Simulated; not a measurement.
Method: DFT PBE, scalar-relativistic, plane waves, PAW. All cells share a 420 eV cutoff and Γ-centred k meshes spaced about 0.3 Å⁻¹ or finer (0.25 for metals, 2π included). No spin polarisation.

All energies are static (0 K, no zero-point motion).

Compare these two cells of W₂Se, each relaxed at this level.

A.

Space group R-3m:H (No. 166). a = 3.180 Å, b = 3.180 Å, c = 17.722 Å, α = 90.00°, β = 90.00°, γ = 120.00°
| atom | site | symmetry | x | y | z |
| --- | --- | --- | --- | --- | --- |
| W | 6c | 3m | 0.0000 | 0.0000 | 0.7814 |
| Se | 3a | -3m | 0.0000 | 0.0000 | 0.0000 |

B.

Space group P6_3mc (No. 186). a = 3.181 Å, b = 3.181 Å, c = 12.662 Å, α = 90.00°, β = 90.00°, γ = 120.00°
```
atom  site  symmetry       x       y       z
   W    2a       3m. 0.0000  0.0000  0.5864
   W    2b       3m. 0.3333  0.6667  0.7298
  Se    2a       3m. 0.0000  0.0000  0.3776
```

Task: Which form is favoured at zero pressure, and by what margin per atom?

Result: B is lower, by 23 meV/atom. A has the anti-cadmium chloride type, space group R-3m (No. 166), 17.2 Å³/atom and no gap on its mesh; B has space group P6_3mc (No. 186), 18.5 Å³/atom and no gap. Counting Se atoms around W (those within 1.25 times the shortest such distance or 1.15 times the sum of covalent radii; a slash parts the counts of unlike sites), A has W 3 and B has W 1/3. The lower one is the more open, so pressure narrows the difference. Even the lower one lies +0.38 eV/atom against the reference forms of the elements (uncorrected), so neither is stable at this level. Both come from trial cells of a structure search.

The k mesh leaves some 4 meV/atom of noise in the energy of each metallic cell. Spin–orbit coupling, which can matter for W, is left out. With atoms moved at random, B came back. A had no clear such test and can be a saddle point.

B is favoured by 23 meV/atom, a modest preference between two closely related structures. Both stack W double layers with short W–W contacts between single Se layers, so metal–metal bonding through the W 5d states is common to the two and fits the absence of a gap. What differs most is the link across selenium. In A each Se has six rather long contacts to W, while in B it has four shorter ones, three to one double layer and one to the next. Fewer but stronger W–Se bonds probably outweigh the denser packing of A, though small changes within the W layers may contribute too.

The positive energy against the elements makes chemical sense. Selenium layers interrupt the strong d-band cohesion of bulk tungsten, and the weakly polar W–Se bonds return too little in exchange. The known selenide, WSe₂, instead gives W a full trigonal prism of Se. The ordering therefore ranks two unstable candidates, and doesn't show that B is the best arrangement at this composition.

Wall-clock times, where recorded: PBE cell relaxation (2 runs, 3 to 6 atoms), 75 s to 2.6 min each on one thread; PBE phonon run, 30 min on 3 threads. They ran on Intel Xeon at 2.7 GHz. Launch command of the longest: `dft run input.yaml --threads 3 --pin off --max-ram 7680MiB --backend cpu --events-out ev --progress --plain --runs-dir out`. This isn't a like-for-like benchmark. The hosts were shared, so the times are rough. The program was a development build.
